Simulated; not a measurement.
AlIn3N4 as one 8-atom ordering (I-42m) on the zincblende lattice at its r2SCAN geometry, run in a PAW code at 2 levels of theory. Non-magnetic throughout. Whether this structure exists isn't addressed.

The PBE+SOC input:
```yaml
crystal:
  lattice:
    - [-2.4220414511, 2.4220414511, 4.8070858138]
    - [2.4220414511, -2.4220414511, 4.8070858138]
    - [2.4220414511, 2.4220414511, -4.8070858138]
  atoms:
    - { symbol: Al, position: [0.0, 0.0, 0.0] }
    - { symbol: "N", position: [0.3411401384, 0.3411401384, 0.4527237911] }
    - { symbol: In, position: [0.75, 0.25, 0.5] }
    - { symbol: "N", position: [0.1115836528, 0.6588598616, 0.0] }
    - { symbol: In, position: [0.5, 0.5, 0.0] }
    - { symbol: "N", position: [0.8884163472, 0.8884163472, 0.5472762089] }
    - { symbol: In, position: [0.25, 0.75, 0.5] }
    - { symbol: "N", position: [0.6588598616, 0.1115836528, 0.0] }
kpoints:
  mp_grid: { grid: [8, 8, 8] }
  band_path:
    path:
      - [0.0, 0.0, 0.0]
      - [0.0, 0.0, 0.5]
      - [0.25, 0.25, 0.25]
      - [0.0, 0.5, 0.0]
      - [0.5, 0.5, -0.5]
      - [0.3134657478, 0.6865342522, -0.3134657478]
      - [-0.3134657478, 0.3134657478, 0.3134657478]
      - [-0.1269314956, 0.1269314956, 0.5]
      - [0.5, 0.5, -0.1269314956]
    npoints: 1
hamiltonian:
  xc: pbe
scf:
  occupations: { method: fermi_dirac, width: 0.02 }
  n_extra_bands: 12
magnetization:
  noncollinear: true
  spin_orbit: true
output:
  forces: true
  stress: true
  eigenvalues: true
  write_density: true
  write_potential: true
  elf: true
  volumetric_format: npy
```

Main results, then, where recorded, the levels near the gap in eV from the Fermi energy (columns number the bands from 0), one row a point of the path (Γ, X, P, N, M, S, S₀, R, G):
```
Crystal: 8 atoms, lattice volume = 112.799 Å³
Symmetry: 8 space group operations + 8 with time reversal
Magnetic group: BNS 121.328 (UNI 988)
```
```
Basis set: ecut = 420 eV, 2181 PW (Γ)
k-points: 59 of 512 (time reversal used)
SCF converged after 8 iterations
Free energy (F): -18874.558803 eV
Fermi energy:    9.340402 eV
--- Forces (eV/Å), atoms counted from 1 ---
  atom   1  Al      0.00000      0.00000      0.00000
  atom   2  N     -0.01594    -0.01594    -0.01930
  atom   3  In      0.00000      0.00000      0.00000
  atom   4  N       0.01594    -0.01594      0.01930
  atom   5  In      0.00000      0.00000      0.00000
  atom   6  N       0.01594      0.01594    -0.01930
  atom   7  In      0.00000      0.00000      0.00000
  atom   8  N     -0.01594      0.01594      0.01930
--- Stress (GPa, compression-positive) ---
        3.990021       0.000000       0.000000
        0.000000       3.990021       0.000000
        0.000000       0.000000       3.997880
  P = ⅓ Tr σ = 3.9926 GPa (39.926 kbar)
```
```tsv
band_54	band_55	band_56	band_57	band_58	band_59	band_60	band_61	band_62	band_63	band_64	band_65	band_66	band_67
-2.213	-2.213	-0.400	-0.400	-0.257	-0.257	-0.248	-0.248	0.231	0.231	2.997	2.997	5.333	5.333
-1.065	-1.065	-0.977	-0.977	-0.681	-0.681	-0.517	-0.517	3.310	3.310	3.518	3.518	4.788	4.788
-1.110	-1.110	-1.063	-1.063	-0.976	-0.976	-0.521	-0.521	3.479	3.479	4.175	4.175	4.182	4.182
-1.747	-1.747	-1.540	-1.540	-1.121	-1.121	-0.757	-0.757	3.502	3.502	3.656	3.656	5.216	5.216
-1.563	-1.563	-1.541	-1.541	-1.180	-1.180	-1.168	-1.168	3.007	3.007	3.069	3.069	3.099	3.099
-1.771	-1.762	-1.697	-1.654	-1.118	-1.085	-0.603	-0.555	3.328	3.333	3.865	3.904	4.411	4.443
-1.771	-1.762	-1.697	-1.654	-1.118	-1.085	-0.603	-0.555	3.328	3.333	3.865	3.904	4.411	4.443
-1.233	-1.226	-1.113	-1.111	-0.883	-0.850	-0.689	-0.679	3.361	3.385	3.677	3.696	4.719	4.743
-1.233	-1.226	-1.113	-1.111	-0.883	-0.850	-0.689	-0.679	3.361	3.385	3.677	3.696	4.719	4.743
```

The PBE+SOC gap is direct at Γ: 0.48 eV.

Problem. In the first input these blocks are replaced (the band path and keys that only write files left aside):
```yaml
kpoints:
  mp_grid: { grid: [4, 4, 4] }
hamiltonian:
  xc: pbe0
scf:
  occupations: { method: fixed }
  n_extra_bands: 6
```
(magnetization left out)
What comes out?

Solution.
```
Basis set: ecut = 420 eV, 2181 PW (Γ)
k-points: 13 of 64 (time reversal used)
Exchange kernel: α = 0.2500, full range, Wigner–Seitz truncation, v(0) = 12905.8731 eV·Å³, q-mesh 4×4×4
hybrid outer 1: dexx = +4.053e-2 eV, tail = 4.17e-5 eV
hybrid outer 2: dexx = +9.421e-7 eV, tail = 2.08e-8 eV, Δε = 2.19e-3 eV, ΔF = 2.21e-3 eV/Å
hybrid SCF converged: 2 outer / 12 inner (+4 warm-up)
Free energy (F): -18878.986014 eV
Fermi energy:    7.974222 eV
--- Forces (eV/Å), atoms counted from 1 ---
  atom   1  Al      0.00000      0.00000      0.00000
  atom   2  N       0.08505      0.08505      0.09965
  atom   3  In      0.00000      0.00000      0.00000
  atom   4  N     -0.08505      0.08505    -0.09965
  atom   5  In      0.00000      0.00000      0.00000
  atom   6  N     -0.08505    -0.08505      0.09965
  atom   7  In      0.00000      0.00000      0.00000
  atom   8  N       0.08505    -0.08505    -0.09965
--- Stress (GPa, compression-positive) ---
       -1.369595       0.000000       0.000000
        0.000000      -1.369595       0.000000
        0.000000       0.000000      -1.352430
  P = ⅓ Tr σ = -1.3639 GPa (-13.639 kbar)
```
```tsv
band_27	band_28	band_29	band_30	band_31	band_32	band_33
-2.207	-0.139	0.000	0.000	2.125	4.953	7.532
-0.917	-0.809	-0.465	-0.304	5.505	5.765	7.198
-0.916	-0.916	-0.806	-0.308	5.713	6.490	6.490
-1.652	-1.419	-0.984	-0.553	5.681	5.899	7.394
-1.418	-1.418	-1.027	-1.027	5.048	5.048	5.129
-1.666	-1.587	-0.946	-0.367	5.424	6.154	6.734
-1.666	-1.587	-0.946	-0.367	5.424	6.154	6.734
-1.089	-0.966	-0.660	-0.486	5.563	5.943	7.080
-1.089	-0.966	-0.660	-0.486	5.563	5.943	7.080
```
PBE0 gives a direct gap of 2.12 eV at Γ. The mean pressure at these positions is -1.4 GPa, compression counted positive. (The program warns that its thresholds are loose for a hybrid's stress.)

The hybrids run on coarser meshes, which limits their stresses and small splittings of levels.

Totals of different functionals, or with and without spin-orbit coupling, can't be compared.

Only the levels marked +SOC include spin-orbit coupling.

The meshes of the hybrids are coarse, so their gaps aren't converged to the digits shown.

Timing: 5 timed runs behind this (inputs of 8 atoms) took 17 to 75 s of wall time each (median 41 s), on 2 threads of AMD EPYC 7R13 (Zen 3), plus one NVIDIA H100 GPU for 2 of the runs. For example: PBE band structure, 19 s on 2 threads; r2SCAN relaxation, 41 s on 2 threads; PBE0 single point, 51 s on one NVIDIA H100 GPU, with 2 threads; PBE relaxation, 75 s on 2 threads. Launch command of the longest: `dft run input.yaml --threads 2 --pin off --max-ram 29491MiB --backend cpu --events-out ev --progress --plain --runs-dir out`. Each time covers all that its run computed. The hosts were shared, and the program was a development build.
